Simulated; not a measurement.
YbO: from pressures at one cell to lattice constants

```
CELL_PARAMETERS angstrom
0.00000 2.40932 2.40932
2.40932 0.00000 2.40932
2.40932 2.40932 0.00000
ATOMIC_POSITIONS crystal
Yb 0.00000 0.00000 0.00000
O 0.50000 0.50000 0.50000
```

The cell was built from the rocksalt type and relaxed in the same program, and has space group Fm-3m; it needn't be a known or the stable phase.

Semilocal functionals without a Hubbard term describe localised f shells poorly; where the shell is localised, the real material differs.

Spin–orbit coupling is left out, though it moves levels of the heavy atoms by tenths of an eV or more.

All-electron LAPW, scalar-relativistic.

The runs use a Γ-centred 15×15×15 k mesh, Fermi–Dirac smearing of 0.05 eV, basis error target 0.25 meV/atom, no spin polarisation.

With PBE, a Birch–Murnaghan fit over five volumes gives V0 = 13.99 Å³/atom, B0 = 111.4 GPa and B0′ = 4.79. At the listed cell (13.99 Å³/atom) the functionals give these pressures:

```json
{"functional": "PBE", "P (GPa)": "0.04"}
{"functional": "LDA", "P (GPa)": "-11.70"}
{"functional": "PBEsol", "P (GPa)": "-6.57"}
{"functional": "r²SCAN", "P (GPa)": "-3.73"}
```

Question: Taking the stiffness at this cell, B = B0 + B0′P = 111.6 GPa, to hold for all functionals, estimate each one's zero-pressure volume for this shape.

Answer: Murnaghan's form from the cell, V0 = V (1 − B0′P/B)^(−1/B0′), gives PBEsol 13.28, r²SCAN 13.56 Å³/atom, against 13.99 for PBE; in length, PBEsol -1.7 %, r²SCAN -1.0 % from PBE. Each functional's own stiffness differs, by 20 to 30 % at times, and the shifts of volume are uncertain by as much. LDA lies too far from zero pressure for this estimate.

Question: A second r²SCAN run at V/V(cell) = 1.04 gives -7.63 GPa. Use both r²SCAN points to improve its estimate.

Answer: The mean modulus over that step is −ΔP/Δln V = 100 GPa. A Murnaghan curve with the same B0′ through both points has B0 = 127 GPa and V0 = 13.55 Å³/atom, which confirms the first estimate of 13.56.

Timing: 9 timed runs behind this (inputs of 2 atoms) took 33 to 73 s of wall time each (median 60 s), on one thread of Intel Xeon 6975P-C (Granite Rapids), where recorded. Some hosts were shared, and the program was a development build.
